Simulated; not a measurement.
**Two states of GdP**

```yaml
crystal:
  lattice:
    - [5.71858, 2.85929, 2.85929]
    - [2.85929, 5.71858, 2.85929]
    - [2.85929, 2.85929, 5.71858]
  atoms:
    - { symbol: Gd, position: [0.00000, 0.00000, 0.00000] }
    - { symbol: Gd, position: [0.50000, 0.50000, 0.50000] }
    - { symbol: P, position: [0.25000, 0.25000, 0.25000] }
    - { symbol: P, position: [0.75000, 0.75000, 0.75000] }
```

Method: PBE, with U_eff = 2.14 eV on Gd f (all-electron-ortho-atomic projectors); PAW, plane waves to 420 eV, 6×6×6 Γ-centred mesh, fermi-dirac occupations (width 0.1 eV), atoms fixed.

State A: Gd1 up, Gd2 down (collinear spin). State B: Gd1 down, Gd2 down (collinear spin).

**Question.** Compare the two self-consistent states.

**Answer.** State B is lower by 1.5 meV an atom at zero smearing. So small a gap isn't resolved on this mesh where a state is a metal.

```csv
state,free energy (meV/atom),largest moment in a small sphere (μB),net moment (μB/cell),gap on mesh (eV),pressure (GPa),largest force (eV/Å)
A,1.1,6.98,0.00,metal,0.8,0.00
B,0.0,6.98,13.99,metal,0.7,0.00
```

Origin: a known structure type with other elements, at an estimated volume, so it need not be a known compound. Caveats: the k mesh is coarse if the cell is a metal.

Timing: of two timed runs behind this (inputs of 4 atoms), the shorter needed 23 s of wall time and the longer 34 s, on one thread (processor not recorded). The program was a development build.
